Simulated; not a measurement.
## V started on a Y site in rocksalt YN, 64 atoms, charge −1

These are results of DFT, PBEsol, PAW, plane waves, not measurements.

Input:

```yaml
crystal:
  lattice:
    - [9.712896, 0.000000, 0.000000]
    - [0.000000, 9.712896, 0.000000]
    - [0.000000, 0.000000, 9.712896]
  atoms:
    - { symbol: N, position: [0.250525, 0.998534, 0.000707] }
    - { symbol: N, position: [0.248916, 0.999675, 0.500487] }
    - { symbol: N, position: [0.251886, 0.498462, 0.002018] }
    - { symbol: N, position: [0.244009, 0.499726, 0.499927] }
    - { symbol: N, position: [0.748627, 0.001133, 0.998784] }
    - { symbol: N, position: [0.749336, 0.000715, 0.499195] }
    - { symbol: N, position: [0.751994, 0.503240, 0.999062] }
    - { symbol: N, position: [0.749823, 0.498822, 0.498365] }
    - { symbol: N, position: [0.998460, 0.250725, 0.996839] }
    - { symbol: N, position: [0.999033, 0.248561, 0.499375] }
    - { symbol: N, position: [0.995719, 0.749073, 0.000660] }
    - { symbol: N, position: [0.002827, 0.749418, 0.503430] }
    - { symbol: N, position: [0.503525, 0.253512, 0.001293] }
    - { symbol: N, position: [0.502977, 0.248593, 0.499300] }
    - { symbol: N, position: [0.499445, 0.749823, 0.995498] }
    - { symbol: N, position: [0.499790, 0.747661, 0.501836] }
    - { symbol: N, position: [0.997086, 0.997694, 0.252936] }
    - { symbol: N, position: [0.001072, 0.002337, 0.748975] }
    - { symbol: N, position: [0.997490, 0.498024, 0.253529] }
    - { symbol: N, position: [0.001987, 0.500228, 0.748706] }
    - { symbol: N, position: [0.501627, 0.999721, 0.250111] }
    - { symbol: N, position: [0.499747, 0.997751, 0.753553] }
    - { symbol: N, position: [0.502092, 0.500776, 0.249516] }
    - { symbol: N, position: [0.502419, 0.502323, 0.749927] }
    - { symbol: N, position: [0.246116, 0.248190, 0.249128] }
    - { symbol: N, position: [0.250538, 0.247961, 0.747869] }
    - { symbol: N, position: [0.249109, 0.752721, 0.250629] }
    - { symbol: N, position: [0.254766, 0.749353, 0.747618] }
    - { symbol: N, position: [0.748785, 0.249848, 0.249025] }
    - { symbol: N, position: [0.749323, 0.248878, 0.750405] }
    - { symbol: N, position: [0.751635, 0.747179, 0.246703] }
    - { symbol: N, position: [0.752694, 0.748964, 0.747420] }
    - { symbol: Y, position: [0.001274, 0.998414, 0.998131] }
    - { symbol: Y, position: [0.000226, 0.998050, 0.500336] }
    - { symbol: Y, position: [0.000099, 0.500693, 0.998798] }
    - { symbol: Y, position: [0.996369, 0.503219, 0.501774] }
    - { symbol: Y, position: [0.499361, 0.999645, 0.998767] }
    - { symbol: Y, position: [0.501864, 0.002877, 0.502399] }
    - { symbol: Y, position: [0.499352, 0.500248, 0.003307] }
    - { symbol: Y, position: [0.251120, 0.251396, 0.996371] }
    - { symbol: Y, position: [0.247821, 0.248735, 0.496678] }
    - { symbol: Y, position: [0.249932, 0.749573, 0.996874] }
    - { symbol: Y, position: [0.252797, 0.747420, 0.498316] }
    - { symbol: Y, position: [0.754046, 0.250719, 0.999764] }
    - { symbol: Y, position: [0.753888, 0.252437, 0.502067] }
    - { symbol: Y, position: [0.749826, 0.746592, 0.998710] }
    - { symbol: Y, position: [0.750487, 0.748972, 0.497815] }
    - { symbol: Y, position: [0.247890, 0.999715, 0.250152] }
    - { symbol: Y, position: [0.250464, 0.001445, 0.749157] }
    - { symbol: Y, position: [0.249094, 0.500087, 0.249165] }
    - { symbol: Y, position: [0.247548, 0.499559, 0.749512] }
    - { symbol: Y, position: [0.748699, 0.999898, 0.250178] }
    - { symbol: Y, position: [0.750177, 0.000880, 0.747491] }
    - { symbol: Y, position: [0.750864, 0.500141, 0.248315] }
    - { symbol: Y, position: [0.749942, 0.499261, 0.754229] }
    - { symbol: Y, position: [0.002083, 0.253114, 0.253644] }
    - { symbol: Y, position: [0.997877, 0.252126, 0.752324] }
    - { symbol: Y, position: [0.998044, 0.749230, 0.245893] }
    - { symbol: Y, position: [0.000626, 0.748718, 0.750132] }
    - { symbol: Y, position: [0.497347, 0.246409, 0.250468] }
    - { symbol: Y, position: [0.494533, 0.251500, 0.750579] }
    - { symbol: Y, position: [0.502230, 0.748273, 0.248616] }
    - { symbol: Y, position: [0.498593, 0.745646, 0.750076] }
    - { symbol: V, position: [0.500799, 0.501234, 0.501982], spin: 1 }
  symmetry: { detect: false }
kpoints:
  mp_grid: { grid: [1, 1, 1], shift: [0.25, 0.25, 0.25] }
hamiltonian:
  xc: pbesol
total_charge: -1
magnetization:
  spin_polarized: true
scf:
  occupations: { method: fermi_dirac, width: 0.01 }
relax:
  f_tol: 0.03
  max_steps: 80
  escape_saddle: false
  adjacent_minimum: "off"
output:
  forces: true
  eigenvalues: true
  populations: true
  charged_corrections: { epsilon: 20 }
```

Command:

```sh
dft run in.yaml --threads 8 --pin off --max-ram 118750MiB --runs-dir r --events-out ev --progress --plain --backend cuda --devices 0,
```

The program printed, less machine lines and repeats, with […] for rows cut from tables:

```
Pseudopotentials: kind: paw
Functional definition: PBEsol
  exchange = pbesol_x
  correlation = pbesol_c
Crystal: 64 atoms, lattice volume = 916.318 Å³
Basis set: ecut = 420 eV, 17845 PW (Γ), exchange–correlation on 144×144×144 points (8 copies of the dense FFT grid, shifted against one another)
Bands: 322, of which v1, the nominal top of the filled ones, is band 258 counted from 1 (257 counted from 0)
Symmetry: 1 space group operations
k-points: 1
Non-local potential: N, projectors of the file, l = 0: 2, l = 1: 2, l = 2: 1
Non-local potential: Y, projectors of the file, l = 0: 3, l = 1: 2, l = 2: 2, l = 3: 1
[…]
Initial density: superposition of atomic densities (chi_scale 0.1, normalization cell, long waves kept (reshape's long-wave potential 0.11 eV rms))
Starting moments: Σ|m| = 1 μB on 1 of 64 sites
Initial wavefunctions: pseudopotential atomic-orbital guess
Functional: x = pbesol(κ = 0.804, μ = 0.12345679012345678), c = pbesol(β = 0.046)
SCF iter   1: F=—  HF=-132749.769228 eV  |F-HF|=—  |Δ(HF+E_count)|=         —  Δρ=2.54e-2 (↑2.54e-2 ↓2.37e-2)  dr2=4.06e1  dr2_m=5.12e-2  M=2.857 μB ∫|m|=2.970 μB  β_m=0.30  ethr=3.10e-3  ⟨swp⟩=4.0  Hψ=2010  notcnv=0  defer=90
Mixer restart at iter 1: flushing history
[…]
spin=Collinear: Resta preconditioning applied to the charge; magnetization (m = ρ↑ − ρ↓) channel mixes plain (no charge-response kernel on spin).
SCF iter   2: F=—  HF=-132745.354084 eV  |F-HF|=—  |Δ(HF+E_count)|=    4.42e0  Δρ=1.57e-2 (↑1.57e-2 ↓1.54e-2)  dr2=6.80e0  dr2_m=2.25e-1  M=2.995 μB ∫|m|=3.001 μB  β_m=0.37  ethr=3.10e-3  ⟨swp⟩=3.0  Hψ=1281  notcnv=0  defer=112
[…]
SCF 1 converged in 12 iterations: F = -132745.425449 eV  dr2 = 1.17e-5
[…]
relax step   1: F+E_penalty+E_count = -132745.42544910 eV  Δ(F+E_penalty+E_count) = +0.000e0 eV  max|allowed force component| = 9.871e-1 eV/Å  Δτ_max = 0.0000 Å  (12 SCF iters, dr2 threshold 2.25e-5 eV, accepted)
Initial density: handed on by an earlier stage of this run
Starting moments: Σ|m| = 1 μB on 1 of 64 sites; this step starts from the density that it was given
Initial wavefunctions: those handed on with the density
[…]
spin=Collinear: Resta preconditioning applied to the charge; magnetization (m = ρ↑ − ρ↓) channel mixes plain (no charge-response kernel on spin).
[…]
relax step   2: F+E_penalty+E_count = -132744.28951568 eV  Δ(F+E_penalty+E_count) = +1.136e0 eV  max|allowed force component| = 1.718e0 eV/Å  Δτ_max = 0.1925 Å  (7 SCF iters, dr2 threshold 6.09e-5 eV, rejected (line search))
[…]
spin=Collinear: Resta preconditioning applied to the charge; magnetization (m = ρ↑ − ρ↓) channel mixes plain (no charge-response kernel on spin).
relax step   3: F+E_penalty+E_count = -132746.10119208 eV  Δ(F+E_penalty+E_count) = -6.757e-1 eV  max|allowed force component| = 1.654e-1 eV/Å  Δτ_max = 0.0963 Å  (10 SCF iters, accepted)
preconditioner: auto → Resta (q_TF=auto, 2.478 Å⁻¹)  ε∞=3.9  [insulator: Δε(μ)=0.468 eV  Ē_g=15.275 eV  σ=0.010 eV  W_gap=1.00  n_scr=250 (ndim 8)  ℏωp=25.9 eV  f_vac=0.000  D(μ)=0.00/eV (n_scr^D=0)  ε∞_Penn≈3.9]
spin=Collinear: Resta preconditioning applied to the charge; magnetization (m = ρ↑ − ρ↓) channel mixes plain (no charge-response kernel on spin).
[…]
SCF 4 converged in 10 iterations: F = -132746.112742 eV  dr2 = 1.73e-7
relax step   4: F+E_penalty+E_count = -132746.11274243 eV  Δ(F+E_penalty+E_count) = -1.155e-2 eV  max|allowed force component| = 1.047e-1 eV/Å  Δτ_max = 0.0288 Å  (10 SCF iters, dr2 threshold 1.71e-6 eV, accepted)
[…]
preconditioner: auto → Resta (q_TF=auto, 2.478 Å⁻¹)  ε∞=3.9  [insulator: Δε(μ)=0.465 eV  Ē_g=15.273 eV  σ=0.010 eV  W_gap=1.00  n_scr=250 (ndim 8)  ℏωp=25.9 eV  f_vac=0.000  D(μ)=0.00/eV (n_scr^D=0)  ε∞_Penn≈3.9]
spin=Collinear: Resta preconditioning applied to the charge; magnetization (m = ρ↑ − ρ↓) channel mixes plain (no charge-response kernel on spin).
[…]
SCF iter   9: F=—  HF=-132746.118004 eV  |F-HF|=—  |Δ(HF+E_count)|=   3.03e-9  Δρ=4.56e-7 (↑4.56e-7 ↓1.18e-7)  dr2=2.62e-9  dr2_m=4.27e-10  M=3.000 μB ∫|m|=3.287 μB  β_m=0.83  ethr=1.00e-12  ⟨swp⟩=2.0  Hψ=1095  notcnv=0  defer=114
SCF iter  10: F=-132746.118004 eV  HF=-132746.118004 eV  |F-HF|=7.75e-8  |Δ(HF+E_count)|=   6.98e-9  Δρ=1.82e-6 (↑1.82e-6 ↓2.79e-7)  dr2=8.23e-8  dr2_m=5.16e-9  M=3.000 μB ∫|m|=3.287 μB  ethr=1.00e-12  ⟨swp⟩=9.0  Hψ=2732  notcnv=0
SCF 5 converged in 10 iterations: F = -132746.118004 eV  dr2 = 8.23e-8
relax step   5: F+E_penalty+E_count = -132746.11800415 eV  Δ(F+E_penalty+E_count) = -5.262e-3 eV  max|allowed force component| = 1.717e-2 eV/Å  Δτ_max = 0.0143 Å  (10 SCF iters, accepted)
SCF converged after 10 iterations
Magnetization: 3.0000 μB (259.0000 up, 256.0000 down)
Absolute magnetization: 3.2918 μB (∫|ρ↑−ρ↓|, with the PAW one-centre terms)
Spin contamination: 0.0434 ħ² per cell (⟨S²⟩ above its minimum at these occupations)
Per-site moments (μB) at R_I (Å): [(0.0026695107582928508, 1.000536507970871), (0.01170473262977179, 0.9974187739417516), (0.01170531484655537, 0.9973549965429901), (-0.008238851875355155, 0.9742738107806581), (0.0026649064539369313, 1.0006042892641307), (0.01169664814941285, 0.9972538938230504), (0.011694657327088331, 0.9972237094956747), (-0.008250881080884233, 0.9741165225471276), (0.0026593273
Free energy (F): -132746.118004 eV
Harris-Foulkes:  -132746.118004 eV  (|F-HF|=7.75e-8)
Internal energy: -132746.118004 eV  (E = F + TS)
E sigma→0 (E₀):  -132746.118004 eV
Fermi energy:    12.783958 eV
--- Per-component energies (eV) ---
  E_band       = -1662.250477
  E_kinetic    = 14024.479773
  E_local      = -19910.815310  (includes V_loc(G=0)·N_el)
  E_nonlocal   = 2996.800105
  E_hartree    = 6278.829353
  E_xc         = -7434.935546
  E_vxc        = -8843.329163  (∫ρ·V_xc dr)
  E_paw        = -90968.354525  (= ΣΔE_a)
  E_vpaw       = -2487.059990  (= ΣTr[D̂ρ^β])
  E_aug_tail   = 0.003233  (compensation charges beyond the density's cutoff)
  E_ewald      = -37737.785885
  E_core_change = 5.660797  (= ΣΔE_core)
  E_smearing   = -0.000000  (= −TS)
  E_closure    = -0.000000  (closes the sum)
  E_deformation_potential = -22.175295  (in the stress; not in F)
  Σ components = -132746.118004   (vs F -132746.118004, Δ=0.00e0)
--- Forces (eV/Å), atoms counted from 1 ---
  atom   1  N      0.00082181     0.00348877     0.00319521
  atom   2  N     -0.00081170     0.00016111     0.00299696
  atom   3  N     -0.00056275     0.00397356     0.00093997
  atom   4  N      0.00096173    -0.00603645    -0.00806194
  atom   5  N     -0.00111050    -0.00487598    -0.00445845
  atom   6  N     -0.00063863    -0.00131322    -0.00376848
  atom   7  N      0.00003959    -0.00415001    -0.00072255
  atom   8  N     -0.00022906     0.00836011     0.00744427
  atom   9  N      0.00555004     0.00039963     0.00803208
  atom  10  N      0.00224336     0.00007094     0.00543448
  atom  11  N     -0.00497402    -0.00140850    -0.00794411
  atom  12  N     -0.00144353    -0.00036938    -0.00565372
  atom  13  N      0.00598822    -0.00052104     0.00143985
  atom  14  N     -0.00589365     0.00130028    -0.01566576
  atom  15  N     -0.00458393    -0.00009072    -0.00133874
  atom  16  N      0.00464727    -0.00068094     0.01631029
  atom  17  N      0.00569602     0.00733853     0.00040651
  atom  18  N     -0.00549138    -0.00871087    -0.00111776
  atom  19  N      0.00160104     0.00549238    -0.00016425
  atom  20  N     -0.00157994    -0.00569040     0.00000422
  atom  21  N      0.00575661     0.00080733    -0.00066729
  atom  22  N     -0.00507838    -0.00198084    -0.00005250
  atom  23  N     -0.00687499    -0.01659765     0.00188606
  atom  24  N      0.00388247     0.01716865    -0.00035514
  atom  25  N      0.00142977    -0.00118587    -0.00124783
  atom  26  N      0.00154681     0.00126795    -0.00045753
  atom  27  N      0.00164763    -0.00016542     0.00079310
  atom  28  N     -0.00502850    -0.00007945    -0.00051016
  atom  29  N      0.00431169    -0.00074492    -0.00013438
  atom  30  N     -0.00249791    -0.00119126    -0.00058880
[…]
  atom  36  Y     -0.00178301     0.00034574    -0.00055503
  atom  37  Y      0.00011824     0.00016513     0.00064332
  atom  38  Y     -0.00094714    -0.00058058    -0.00025140
  atom  39  Y     -0.00126701     0.00001549    -0.00140524
  atom  40  Y     -0.00279797    -0.00085708    -0.00872300
  atom  41  Y      0.00190132     0.00246033     0.00152833
  atom  42  Y      0.00149722     0.00001040     0.00318083
  atom  43  Y     -0.00056811     0.00279613    -0.00147005
  atom  44  Y     -0.00070413    -0.00050845    -0.00185561
  atom  45  Y      0.00161472    -0.00166622     0.00042568
  atom  46  Y      0.00215212     0.00250323     0.00763825
  atom  47  Y     -0.00104387    -0.00377396     0.00008379
  atom  48  Y     -0.00154043    -0.00802149    -0.00066567
  atom  49  Y      0.00122874     0.00400468    -0.00025026
  atom  50  Y      0.00144980     0.00159934     0.00294607
  atom  51  Y      0.00080909    -0.00130683     0.00339655
  atom  52  Y     -0.00074071    -0.00142172    -0.00001922
  atom  53  Y      0.00350327     0.00823585     0.00227632
  atom  54  Y      0.00222241     0.00063019    -0.00181206
  atom  55  Y     -0.00162442     0.00043007    -0.00401968
  atom  56  Y     -0.00777727    -0.00140081    -0.00216519
  atom  57  Y      0.00064377     0.00055601    -0.00039897
  atom  58  Y      0.00086396    -0.00007533     0.00065481
  atom  59  Y      0.00641299     0.00252582     0.00162843
  atom  60  Y     -0.00287667     0.00593211     0.00685621
  atom  61  Y     -0.00118143    -0.00450517     0.00567537
  atom  62  Y     -0.00088928     0.00703164    -0.00558960
  atom  63  Y      0.00272362    -0.00807956    -0.00705330
  atom  64  V      0.00167776    -0.00140320     0.00113393
  max |Σ_I F_I| component: 1.15e-6 eV/Å
--- Charged-cell corrections in eV (Makov–Payne, q = -1.000 e, ε = 20.000) ---
  F (periodic)     = -132746.118004  (uncorrected; the corrections below are reported, never added to it)
  E_corr1          = +0.105159  (monopole, q²α_M/2εL)
  F Makov-Payne    = -132746.012845  (F + E_corr1; no measured alignment; for a localised charge, not one spread in a band: unchecked)
--- Band table (eV) ---
  k-point 0 ↑: bands = ["-52.2637", "-28.6233", "-28.6114", "-28.6112", "-28.5526", "-28.5187", "-28.5183", "-28.5098", "-28.4914", "-28.4812", "-28.4809", "-28.4724", "-28.4682", "-28.4681", "-28.4674", "-28.4541", "-28.4529", "-28.4528", "-28.4524", "-28.4498", "-28.4492", "-28.4378", "-28.4377", "-28.4374", "-28.4309", "-28.4306", "-28.4306", "-28.4112", "-28.4105", "-28.4095", "-28.4094", "-28 …
  k-point 0 ↓: bands = ["-50.4486", "-28.6136", "-28.6012", "-28.6010", "-28.5488", "-28.5140", "-28.5137", "-28.5054", "-28.4846", "-28.4757", "-28.4755", "-28.4699", "-28.4644", "-28.4643", "-28.4606", "-28.4492", "-28.4489", "-28.4485", "-28.4464", "-28.4424", "-28.4418", "-28.4333", "-28.4332", "-28.4330", "-28.4225", "-28.4222", "-28.4216", "-28.4019", "-28.4012", "-28.3996", "-28.3995", "-28 …
--- Relaxed structure (5 steps of the walk, 4 accepted, 0 SCFs on fresh bases) ---
  F+E_penalty+E_count = -132746.11800415 eV   max|allowed force component| = 1.717e-2 eV/Å
  atoms:
    - { symbol: N, position: [0.2502494774127021, 0.9996801005420471, -0.0003219197812265065] }
    - { symbol: N, position: [0.25097911144634605, 0.999637301814719, 0.49965931810072683] }
    - { symbol: N, position: [0.2509732782550103, 0.49965779475200744, -0.0003781869662859728] }
    - { symbol: N, position: [0.25681278130720203, 0.4996580930496055, 0.4996574241645625] }
    - { symbol: N, position: [0.7497142611514157, -9.487250434149546e-5, 0.9998815814615711] }
    - { symbol: N, position: [0.7490022526218041, -7.794394296104499e-5, 0.49989159285417795] }
    - { symbol: N, position: [0.7489951144198028, 0.4999158665545497, 0.999899387089927] }
    - { symbol: N, position: [0.7431114753323432, 0.4999017078348004, 0.49988325654834803] }
    - { symbol: N, position: [0.9998353289995685, 0.25006027340961146, 0.9996126291374614] }
    - { symbol: N, position: [0.9998053176271882, 0.25076778756649765, 0.4996025189411003] }
    - { symbol: N, position: [1.0001092327736663, 0.7495221954250785, -7.76146968274425e-5] }
    - { symbol: N, position: [0.00014731187911608991, 0.7487968584520869, 0.49993164907873416] }
    - { symbol: N, position: [0.49982156714054327, 0.2507746325464123, -0.00036503087858959785] }
    - { symbol: N, position: [0.49983736461191725, 0.25652603972187493, 0.49971857017258386] }
    - { symbol: N, position: [0.5001257583175375, 0.7487996112084788, 0.9998786278835309] }
    - { symbol: N, position: [0.5001306322458209, 0.7428481380984395, 0.49980589589132] }
    - { symbol: N, position: [0.9998367636262936, 0.9996380578814158, 0.2500455966900262] }
    - { symbol: N, position: [0.00012303784500565586, -5.333270361200353e-5, 0.749507829857119] }
    - { symbol: N, position: [0.9998173378474023, 0.49962239256953606, 0.25075601813798065] }
    - { symbol: N, position: [0.00015497192235386793, 0.4999498916466035, 0.7487785631428792] }
    - { symbol: N, position: [0.49982453110455444, 0.9996636828137027, 0.2507600017226789] }
    - { symbol: N, position: [0.5001389252206515, 0.9999031514805523, 0.7487840366807739] }
    - { symbol: N, position: [0.4998489521614702, 0.49975966667484667, 0.25653643009355886] }
    - { symbol: N, position: [0.5001435220670299, 0.49982269961186104, 0.742864023140935] }
    - { symbol: N, position: [0.2506366009694626, 0.250486004801104, 0.25047027543182193] }
    - { symbol: N, position: [0.25060268299332494, 0.25040998949030024, 0.7490815216117587] }
    - { symbol: N, position: [0.2505939088775413, 0.7490923692283262, 0.25040349953964985] }
    - { symbol: N, position: [0.2507542630912498, 0.7491467622980276, 0.7491394544361666] }
    - { symbol: N, position: [0.7492083281611701, 0.25043764233918664, 0.2504036293803907] }
    - { symbol: N, position: [0.7493732179462842, 0.2504868400092522, 0.7491261252649478] }
    - { symbol: N, position: [0.7493603302911969, 0.7491618645004113, 0.25045795374868096] }
    - { symbol: N, position: [0.74933925453439, 0.7490902445815749, 0.7490571869992064] }
    - { symbol: Y, position: [-3.280603197760269e-5, 0.9997769290281198, 0.9997631337102821] }
    - { symbol: Y, position: [-2.9611115210908317e-5, 0.9997718393009065, 0.4997562803022426] }
    - { symbol: Y, position: [-2.391705077548736e-5, 0.4997729835408525, 0.9997621834872127] }
    - { symbol: Y, position: [0.9999976608161797, 0.49976740712159257, 0.4997650360186314] }
    - { symbol: Y, position: [0.49997342481066853, 0.9997782930485253, 0.9997605713274421] }
    - { symbol: Y, position: [0.4999802604549184, -0.00021446801371699352, 0.49975734526593885] }
    - { symbol: Y, position: [0.49998634240839235, 0.4997760554908294, -0.0002290597573979584] }
    - { symbol: Y, position: [0.2509475473811797, 0.250728008248664, 0.999865036411678] }
    - { symbol: Y, position: [0.2536005100987614, 0.25336944877137, 0.4998483257651531] }
    - { symbol: Y, position: [0.25085347579566053, 0.7488794384248266, 0.9997486569414706] }
    - { symbol: Y, position: [0.2533942383046868, 0.7463349459904166, 0.49976350053639024] }
    - { symbol: Y, position: [0.7490928108135888, 0.2506740110908567, 0.999766048181614] }
    - { symbol: Y, position: [0.7465397231249947, 0.2532085738936809, 0.4997631960086084] }
    - { symbol: Y, position: [0.7490154930937105, 0.7488128873328568, 0.9996579496067429] }
    - { symbol: Y, position: [0.7463708997670431, 0.7461746078688101, 0.499668181466037] }
    - { symbol: Y, position: [0.2509348421126037, 0.9998716356256176, 0.25071360746394356] }
    - { symbol: Y, position: [0.25085254082457525, -0.00024672193302112963, 0.7488700481903773] }
    - { symbol: Y, position: [0.2535945664037379, 0.4998591962564689, 0.2533577560678379] }
    - { symbol: Y, position: [0.25339340286160233, 0.49977003893897093, 0.7463214383246358] }
    - { symbol: Y, position: [0.749086179441328, 0.999778761436373, 0.25065085528692926] }
    - { symbol: Y, position: [0.7490058803754501, -0.0003315847208209096, 0.7487961360159839] }
    - { symbol: Y, position: [0.74654122993449, 0.49977894845490584, 0.25319754092632635] }
    - { symbol: Y, position: [0.746368971576169, 0.4996793887034214, 0.7461599526623945] }
    - { symbol: Y, position: [8.531003144286712e-5, 0.25073950505795534, 0.2507326358075402] }
    - { symbol: Y, position: [0.9999733965990203, 0.2506535846342398, 0.7488756544548285] }
    - { symbol: Y, position: [0.9999687610449497, 0.7488834539871227, 0.2506468332305446] }
    - { symbol: Y, position: [-0.00013056807038901242, 0.748803374215774, 0.7487966112117931] }
    - { symbol: Y, position: [0.5000923051833218, 0.2533554141958915, 0.25333911460966885] }
    - { symbol: Y, position: [0.4999830115227294, 0.25322296403544836, 0.7462894967440179] }
    - { symbol: Y, position: [0.4999786290780274, 0.746301298184155, 0.25321184795615226] }
    - { symbol: Y, position: [0.4998669234629697, 0.746214686233343, 0.7462028805521691] }
    - { symbol: V, position: [0.4999816707447862, 0.4999105838035689, 0.49981536034312224] }
--- Löwdin populations: 64 sites ---
  site symbol       q [e]    m [muB]
     0      N      5.7264     0.0033
     1      N      5.7272     0.0139
[…]
    62      Y     10.2712     0.0363
    63      V     11.9265     2.0468
  spilling = 0.003250 (of n_electrons = 515.000000)
```

Absolute energies hang on the potentials; compare differences alone.

One k point and one spin start were run, so the state needn't be the lowest, and an added charge can sit in a band of the host.

Time: 11 s of wall time on one NVIDIA GB300 with 8 processor threads, on a host shared with other runs; peak host memory 2 GiB.
